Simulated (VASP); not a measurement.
Here is a VASP 6.6.1 calculation.

File POSCAR:

```
LiVO2
1.0
    4.1904547530      0.0000000000      0.0000000000
    0.0000000000      5.9636652091      0.0000000000
    0.0000000000      0.0000000000      2.9396280889
Li V O
2 2 4
Direct
    0.2500000000      0.1040094941      0.2500000000
    0.7500000000      0.8959905061      0.7500000000
    0.2500000000      0.6371726693      0.2500000000
    0.7500000000      0.3628273305      0.7500000000
    0.7500000000      0.1444501997      0.2500000000
    0.2500000000      0.8555498005      0.7500000000
    0.7500000000      0.6032438977      0.2500000000
    0.2500000000      0.3967561021      0.7500000000
```

Contents of INCAR.step1:

```
SYSTEM = LiVO2
ALGO = Normal
EDIFF = 1E-4
ENCUT = 520
GGA = PE
ISMEAR = 0
ISPIN = 2
LASPH = .True.
LCHARG = .False.
LDAU = .True.
LDAUJ = 0 0 0
LDAUL = -1 2 -1
LDAUTYPE = 2
LDAUU = 0 3.2 0
LMAXMIX = 4
LREAL = .False.
LWAVE = .True.
MAGMOM = 0 0 2 -2 0 0 0 0
NBANDS = 42
NELM = 150
PREC = Accurate
SIGMA = 0.1846
```

File INCAR.step2:

```
SYSTEM = LiVO2
ALGO = Normal
EDIFF = 1E-6
ENCUT = 520
ISIF = 2
ISMEAR = 0
ISPIN = 2
ISTART = 1
LASPH = .True.
LCHARG = .False.
LDAU = .True.
LDAUJ = 0 0 0
LDAUL = -1 2 -1
LDAUPRINT = 1
LDAUTYPE = 2
LDAUU = 0 3.2 0
LMAXMIX = 4
LMIXTAU = .True.
LORBIT = 11
LREAL = .False.
LWAVE = .False.
MAGMOM = 0 0 2 -2 0 0 0 0
METAGGA = R2SCAN
NBANDS = 42
NELM = 150
PREC = Accurate
SIGMA = 0.1846
```

File KPOINTS:

```
k-points
0
Gamma
  4 3 7
  0 0 0
```

Potentials or basis: VASP PAW PBE potentials, release 64 (Li_sv, V_sv, O).

Run with:

```sh
$ cat potpaw_PBE.64/Li_sv/POTCAR potpaw_PBE.64/V_sv/POTCAR potpaw_PBE.64/O/POTCAR > POTCAR
$ cp INCAR.step1 INCAR
$ mpirun -np 1 vasp_std > vasp.out
$ cp INCAR.step2 INCAR
$ mpirun -np 1 vasp_std > vasp.out
```

Question: Estimate the site moments.

Answer: Li -0.00, +0.00; V +1.88, -1.88; O -0.00, +0.00, +0.04, -0.04 μB.

Question: What does it give for the net moment?

Answer: 0.00 μB per cell.

Forces in eV/Å, atoms in the order of the input:
```
Li   0.000 -0.019  0.000
Li   0.000  0.019  0.000
V    0.000 -0.083  0.000
V    0.000  0.083  0.000
O    0.000 -0.329  0.000
O    0.000  0.329  0.000
O    0.000  0.191  0.000
O    0.000 -0.191  0.000
```

Caveat: the PAW data sets were made with another functional, which shifts forces and pressure a little. The state reached can hang on the start; a lower one may exist.

The r2SCAN+U single point behind this (8 atoms in its input) took 4.1 min (wall time) on one MPI rank of Intel Xeon 6975P-C (Granite Rapids). The host was shared, so the time is rough.
